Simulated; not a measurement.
The calculation used DFT PBE, scalar-relativistic, plane waves, PAW. Settings: cutoff 420 eV, Γ-centred meshes spaced at most about 0.3 Å⁻¹, and about 0.25 Å⁻¹ or finer for metals (2π included), Gaussian smearing. No spin polarisation.

All energies are static (0 K, no zero-point motion).

Task: Order these relaxed structures of Li₂Bi by energy, lowest first, with the energy over the lowest of them.
A. Space group P-62m (No. 189), hexagonal, a = 8.122 Å, c = 3.395 Å. Li on its first site has 4 Bi at 2.90–2.91 Å and 8 Li at 3.22–3.40 Å; Li on its second site is surrounded by 5 Bi at 3.00–3.08 Å and 8 Li at 3.22–3.40 Å; around Bi on a site of symmetry -6 lie 3 Li at 2.90 Å, 6 Li at 3.08 Å and 2 Bi at 3.40 Å; Bi on a site of symmetry -62m has 9 Li at 2.91–3.00 Å and 2 Bi at 3.40 Å.
B. Space group Fd-3m (No. 227), cubic, a = 7.999 Å. Li is surrounded by 6 Li at 2.83 Å and 6 Bi at 3.32 Å; around Bi lie 12 Li at 3.32 Å and 4 Bi at 3.46 Å.

Result: A (0 meV/atom), B (296 meV/atom). Forms: A P-62m; B cubic Laves (C15) type, Fd-3m. Counting all near atoms (those within 1.25 times the shortest distance at each site; a plus sign parts nearer from farther groups; a slash parts the counts of unlike sites): A has Li 4+8/13, Bi 9+2; B has Li 6+6, Bi 16. Both come from invented guesses.

Spin–orbit coupling, which can matter for Bi, is left out. Cells relaxed within their symmetry can be saddle points. Some types were kept out of the candidates beforehand, so the set may lack a known form.
